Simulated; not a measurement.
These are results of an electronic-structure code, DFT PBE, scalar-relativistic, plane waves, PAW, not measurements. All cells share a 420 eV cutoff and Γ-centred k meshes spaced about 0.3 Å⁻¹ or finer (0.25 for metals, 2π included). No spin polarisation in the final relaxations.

All energies are static (0 K, no zero-point motion). All come from trial cells, and lower structures may exist.

Task: Which of these relaxed structures of SiBi₂Te₅ is the lowest in energy?
A.

```
Si Bi Te
1.0
     7.36419    0.00000    0.00000
     0.00000    7.36419    0.00000
     0.00000    0.00000    6.94485
Si Bi Te
1 2 5
Direct
  0.00000 0.00000 0.03289
  0.50000 0.00000 0.90677
  0.00000 0.50000 0.90677
  0.24939 0.24939 0.13916
  0.75061 0.75061 0.13916
  0.75061 0.24939 0.13916
  0.24939 0.75061 0.13916
  0.00000 0.00000 0.67720
```

B.

```
Si Bi Te
1.0
     4.02742   -4.55774    0.00000
     4.02742    4.55774    0.00000
     0.00000    0.00000    8.52601
Si Bi Te
1 2 5
Direct
  0.00000 0.00000 0.00000
  0.67622 0.32378 0.00000
  0.32378 0.67622 0.00000
  0.74838 0.74838 0.22725
  0.25162 0.25162 0.22725
  0.25162 0.25162 0.77275
  0.74838 0.74838 0.77275
  0.50000 0.50000 0.50000
```

C.

```
Si Bi Te
1.0
    -4.01070    4.01070    4.23496
     4.01070   -4.01070    4.23496
     4.01070    4.01070   -4.23496
Si Bi Te
1 2 5
Direct
  0.01843 0.01843 0.00000
  0.78869 0.28869 0.50000
  0.28869 0.78869 0.50000
  0.71422 0.18512 0.00000
  0.18512 0.18512 0.47090
  0.71422 0.71422 0.52910
  0.18512 0.71422 0.00000
  0.32851 0.32851 0.00000
```

Result: C. It has space group I4mm (No. 107); the next, A, with space group P4mm (No. 99), lies 19 meV/atom higher. Counting Te atoms around Bi and Si (those within 1.25 times the shortest such distance or 1.15 times the sum of covalent radii, 1.27 where that leaves under three; a plus sign parts nearer from farther groups), the lowest has Si 5, Bi 4 and the next has Si 1+4, Bi 4. Even the lowest lies +0.07 eV/atom against the elements.

No dispersion correction is applied, so the spacing and binding between layers, chains or molecules are poorly described (P4mm), and this can change margins and order among such cells. These runs have no spin–orbit coupling, which can matter for Bi and Te. Cells relaxed within their symmetry can be saddle points. Some structure types and database cells were kept out of the candidates from the start, so a known form may be missing.

Time and hardware: 6 of the runs behind this (PBE cell relaxation; inputs of 8 atoms) took 2.6 to 5.4 min of wall time each (median 2.8 min), on one thread of AMD EPYC 7R43 (Zen 3). Launch command: `dft run input.yaml --threads 1 --pin off --max-ram 2560MiB --backend cpu --events-out ev --progress --plain --runs-dir out`. The hosts were shared with other jobs. The program was a development build.
